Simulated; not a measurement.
input.yaml

```yaml
crystal:
  lattice:
    - [-1.2766083735, 1.2766083735, 1.2766083735]
    - [1.2766083735, -1.2766083735, 1.2766083735]
    - [1.2766083735, 1.2766083735, -1.2766083735]
  atoms:
    - { symbol: Be, position: [0.0, 0.0, 0.0] }
hamiltonian:
  xc: revpbe
  pseudopotentials:
    kind: paw
    paw:
      Be: "pseudopotentials/Be.paw"
basis:
  ecutwfc: 420
  fft_grid_basis: typed
kpoints:
  mp_grid: { grid: [20, 20, 20], shift: [0, 0, 0] }
magnetization:
  spin_polarized: false
scf:
  occupations: { method: fermi_dirac, width: 0.1 }
  lower_state_search: "off"
output:
  stress: true
```

Terminal output

```
Engine: dft, aarch64-unknown-linux-gnu
Pseudopotentials: kind: paw
Pseudopotential: Be, paw, valence charge 2, recommended cutoff 420 eV (normal) 
Functional definition: revPBE
  parameter kappa = 1.245
  parameter beta = 0.06672455060314922
  exchange = pbe_x(kappa = kappa, mu = beta*pi^2/3)
  correlation = pbe_c(beta = beta)
Crystal: 1 atoms, lattice volume = 8.322 Å³
Basis set: ecut = 420 eV, 177 PW (Γ)
Bands: 5, of which v1, the nominal top of the filled ones, is band 1 counted from 1 (0 counted from 0)
Symmetry: 48 space group operations
Space group: Im-3m (ITA 229), of the structure as read, at distance tolerance 2.0e-5 Å
k-points: 256 of 8000
Non-local potential: Be, projectors of the file, l = 0: 2, l = 1: 2, l = 2: 1
PAW form: soft (Blöchl's): semilocal exchange-correlation on the pseudo side does not see the compensation charge
PAW frozen core: Be, regenerated for the run's functional, and the local potential with it (the file was generated under x = pbe(κ = 0.804, μ = 0.2195149727645171), c = pbe(β = 0.06672455060314922))
PAW one-centre angular grid: Be, 110 points (default); XC on 64 Gauss nodes
Initial density: superposition of atomic densities (neutral atoms: chi_scale 0, normalization atom), corrected by the library's trained network
Initial wavefunctions: pseudopotential atomic-orbital guess
Functional: x = revpbe(κ = 1.245, μ = 0.2195149727645171), c = pbe(β = 0.06672455060314922)
SCF iter   1: F=—  HF=-93.337242 eV  |F-HF|=—  |Δ(HF+E_count)|=         —  Δρ=1.78e-3  dr2=1.81e-4  ethr=1.77e-3  ⟨swp⟩=4.8  Hψ=11941  notcnv=0
SCF iter   2: F=—  HF=-93.337236 eV  |F-HF|=—  |Δ(HF+E_count)|=   5.38e-6  Δρ=8.66e-4  dr2=4.23e-5  ethr=9.04e-6  ⟨swp⟩=1.2  Hψ=3367  notcnv=0
SCF iter   3: F=—  HF=-93.337224 eV  |F-HF|=—  |Δ(HF+E_count)|=   1.28e-5  Δρ=1.09e-5  dr2=3.93e-9  ethr=2.12e-6  ⟨swp⟩=1.0  Hψ=1368  notcnv=0
iter 4 did not close the SCF: its close was put off for the readings that it lacked (scf_convergence_deferred on its scf_iter line)
SCF iter   4: F=-93.337224 eV  HF=-93.337224 eV  |F-HF|=1.28e-10  |Δ(HF+E_count)|=  2.04e-11  Δρ=2.15e-6  dr2=1.44e-10  ethr=1.97e-10  ⟨swp⟩=2.0  Hψ=1669  notcnv=0
iter 5 did not close the SCF: its close was put off for the readings that it lacked (scf_convergence_deferred on its scf_iter line)
SCF iter   5: F=-93.337224 eV  HF=-93.337224 eV  |F-HF|=1.36e-12  |Δ(HF+E_count)|=  1.29e-10  Δρ=2.34e-7  dr2=1.27e-12  ethr=7.18e-12  ⟨swp⟩=1.0  Hψ=1373  notcnv=0
SCF iter   6: F=-93.337224 eV  HF=-93.337224 eV  |F-HF|=0.00e0  |Δ(HF+E_count)|=  1.24e-12  Δρ=2.19e-8  dr2=1.66e-14  ethr=1.00e-12  ⟨swp⟩=1.0  Hψ=3160  notcnv=0
SCF 1 converged in 6 iterations: F = -93.337224 eV  dr2 = 1.66e-14
SCF converged after 6 iterations
Free energy (F): -93.337224 eV
Harris-Foulkes:  -93.337224 eV  (|F-HF|=0.00e0)
Internal energy: -93.332135 eV  (E = F + TS)
E sigma→0 (E₀):  -93.334679 eV
Entropy (-TS):   -0.005088 eV (-5.088 meV/atom)
Fermi energy:    8.558806 eV
--- Per-component energies (eV) ---
  E_band       = 5.745682
  E_kinetic    = 20.392138
  E_local      = 2.961389  (includes V_loc(G=0)·N_el)
  E_nonlocal   = 4.057265
  E_hartree    = 0.018089
  E_xc         = -19.555978
  E_vxc        = -20.463266  (∫ρ·V_xc dr)
  E_paw        = -60.149978  (= ΣΔE_a)
  E_vpaw       = -1.238022  (= ΣTr[D̂ρ^β])
  E_aug_tail   = -0.000001  (compensation charges beyond the density's cutoff)
  E_ewald      = -41.049137
  E_core_change = -0.005923  (= ΣΔE_core)
  E_smearing   = -0.005088  (= −TS)
  E_closure    = 0.000000  (closes the sum)
  Σ components = -93.337224   (vs F -93.337224, Δ=0.00e0)
--- Stress (GPa, compression-positive) ---
       -4.415063      -0.000000      -0.000000
       -0.000000      -4.415063      -0.000000
        0.000000       0.000000      -4.415063
  P = ⅓ Tr σ = -4.4151 GPa (-44.151 kbar)
```

Timing: the revPBE equation of state behind this needed 0.7 s of wall time on 2 threads of Arm Neoverse V1. The host was shared, and the program was a development build.
